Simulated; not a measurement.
Theory: DFT PBE, scalar-relativistic, plane waves, PAW. Cutoff 420 eV, Γ-centred 8×8×8 mesh (5-atom cell), Gaussian smearing of 0.10 eV, no spin polarisation.

Formation energies are uncorrected and count from the elements' standard states at the same level.

Question: Propose a candidate for a cubic metal that holds Tl and 1 more element, with a formation energy near −0.64 eV/atom and about 39 Å³ per atom, in a cell of 5 atoms. Its symmetry should be Pm-3m (No. 221).

Answer: Tl2Br3, space group Pm-3m (No. 221). Tl on its first site is surrounded by 6 Br at 2.90 Å; around Tl on its second site lie 12 Br at 4.11 Å (long contacts); Br has 2 Tl at 2.90 Å, 4 Tl at 4.11 Å and 8 Br at 4.11 Å.

```xyz
5
Lattice="5.8062 0.0000 0.0000 0.0000 5.8062 0.0000 0.0000 0.0000 5.8062" Properties=species:S:1:pos:R:3 pbc="T T T"
Tl    0.0000    0.0000    0.0000
Tl    2.9031    2.9031    2.9031
Br    2.9031    0.0000    0.0000
Br    0.0000    2.9031    0.0000
Br    0.0000    0.0000    2.9031
```

The volume per atom is 39.15 Å³ and the density is 5.50 g/cm³. The energy over the elements is −0.64 eV/atom and the gap on the 8×8×8 mesh of the 5-atom cell is 0 eV (a metal).

It was reached by relaxing an invented guess, and it needn't be the stable form of this composition. The answer needn't be unique; the calculation gave this one.

These runs have no spin–orbit coupling, which can matter for Tl. An odd number of electrons in the primitive cell allows no gap without spin; a larger cell or a magnetic state could open one. The reference form of Br is held partly by dispersion forces, which this level lacks. Symmetry constrained the relaxation, so the result can be a saddle point.

Wall time of the runs with 5 atoms in the input, where recorded: PBE single point, 2.9 s; PBE cell relaxation (2 runs), 11 to 39 s each. They ran on one thread of Arm Neoverse V2. Launch command: `dft run input.yaml --threads 1 --pin off --max-ram 2048MiB --backend cpu --events-out ev --progress --plain --runs-dir out`. The times give a sense of scale, and aren't a controlled comparison. The hosts were shared, and the program was a development build.
